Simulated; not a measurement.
**Two states of GdSiRu**

```
CELL_PARAMETERS angstrom
4.14133 0.00000 0.00000
0.07379 6.54211 0.00000
0.00000 0.00000 17.06257
ATOMIC_POSITIONS crystal
Ru 0.28618 0.96685 0.06478
Ru 0.72969 0.99647 0.18352
Si 0.25645 0.16759 0.18174
Si 0.75862 0.84704 0.07439
Gd 0.21763 0.69978 0.18784
Gd 0.73703 0.32632 0.06583
```

Single point with r2SCAN, with U_eff = 7.33 eV on Gd f, U_eff = 2.45 eV on Ru d (all-electron-ortho-atomic projectors). Cutoff 500 eV, PAW datasets, 4×3×1 (shifted by 0.5, 0.5, 0 steps) k mesh, fermi-dirac filling (width 0.1 eV).

State A: Ru1 up, Gd5 up, Gd6 down (collinear spin). State B: Ru1 down, Gd5 up, Gd6 up (collinear spin).

**Question.** Compare the two self-consistent states.

**Answer.** State B is lower by 31.1 meV an atom at zero smearing; in free energy at this smearing B lies -27.8 meV an atom from A.

```csv
state,free energy (meV/atom),largest moment in a small sphere (μB),net moment (μB/cell),gap on mesh (eV),pressure (GPa),largest force (eV/Å)
A,27.8,7.18,0.47,metal,1.5,4.90
B,0.0,7.33,15.88,0.12,1.5,4.76
```

Origin: a slab in vacuum, so it need not be a known compound. Caveats: the exchange-correlation potential is rough where the density is thin; the k mesh is coarse if the cell is a metal; atoms or cell far from equilibrium; the gap is not wide against the smearing; stress is the mean over slab and vacuum.

Cost: of two timed runs behind this (inputs of 6 atoms), the shorter took 2.6 min of wall time and the longer 3.6 min, on one thread (processor not recorded). The program was a development build.
